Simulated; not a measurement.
BaTl3: from a trial structure to a relaxed crystal

All numbers below come from DFT PBE, scalar-relativistic, plane waves, PAW. Cutoff 420 eV, Γ-centred k mesh, Gaussian smearing, no spin polarisation in the final step.

BaTl3 was placed on the sites of a reported Ni3Sb cell (Pmmn, No. 59), with Ba in place of Sb, Tl in place of Ni, at a guessed volume.

```
Ba Tl
1.0
     5.85500    0.00000    0.00000
     0.00000    7.28301    0.00000
     0.00000    0.00000    6.16129
Ba Tl
2 6
Cartesian
  0.0000 0.0000 4.1281
  2.9275 3.6415 2.0332
  0.0000 1.8208 1.0289
  0.0000 5.4623 1.0289
  2.9275 5.4623 5.1324
  2.9275 1.8208 5.1324
  2.9275 0.0000 2.0332
  0.0000 3.6415 4.1281
```

Cell and atoms relax at zero pressure; the relaxation can't lower the symmetry of the start.

Energies over the elements count from the elements' standard structures at the same level, with no empirical corrections.

(1) Which crystal results?

(2) What are its volume, energy, density and gap?

Results:

(1) It keeps Pmmn (No. 59). Conventional cell: a = 5.436 Å, b = 7.205 Å, c = 7.014 Å. Ba has 10 Tl at 3.65–3.82 Å and 2 Tl at 4.09 Å; Tl on Wyckoff site e (4 atoms of the primitive cell) has 7 Tl at 3.34–3.64 Å, 3 Ba at 3.65–3.82 Å and 1 Ba at 4.09 Å (next Tl at 4.55 Å); around Tl on Wyckoff site b (2 atoms of the primitive cell) lie 6 Tl at 3.34–3.37 Å and 4 Ba at 3.70–3.72 Å.

```cif
data_structure
_symmetry_space_group_name_H-M 'Pmmn:1'
_symmetry_Int_Tables_number 59
_cell_length_a 5.4364
_cell_length_b 7.2051
_cell_length_c 7.0141
_cell_angle_alpha 90.000
_cell_angle_beta 90.000
_cell_angle_gamma 90.000
_cell_volume 274.74
loop_
_atom_site_label
_atom_site_type_symbol
_atom_site_symmetry_multiplicity
_atom_site_Wyckoff_symbol
_atom_site_fract_x
_atom_site_fract_y
_atom_site_fract_z
_atom_site_occupancy
Ba1 Ba 2 a 0.00000 0.00000 0.62151 1
Tl1 Tl 4 e 0.00000 0.25290 0.14301 1
Tl2 Tl 2 b 0.50000 0.00000 0.26027 1
```

(2) The volume per atom is 34.34 Å³ and the density is 9.07 g/cm³. The energy over the elements is -0.31 eV/atom and the gap on the 8×6×6 mesh is 0 eV (a metal).

The final run used a 8×6×6 mesh on its 8-atom cell and 0.10 eV smearing. For metals, differences of a few meV/atom aren't resolved. Spin–orbit coupling is left out. Symmetry constrained the relaxation, so the result can be a saddle point. The steps took of the order of 30 core-minutes in all.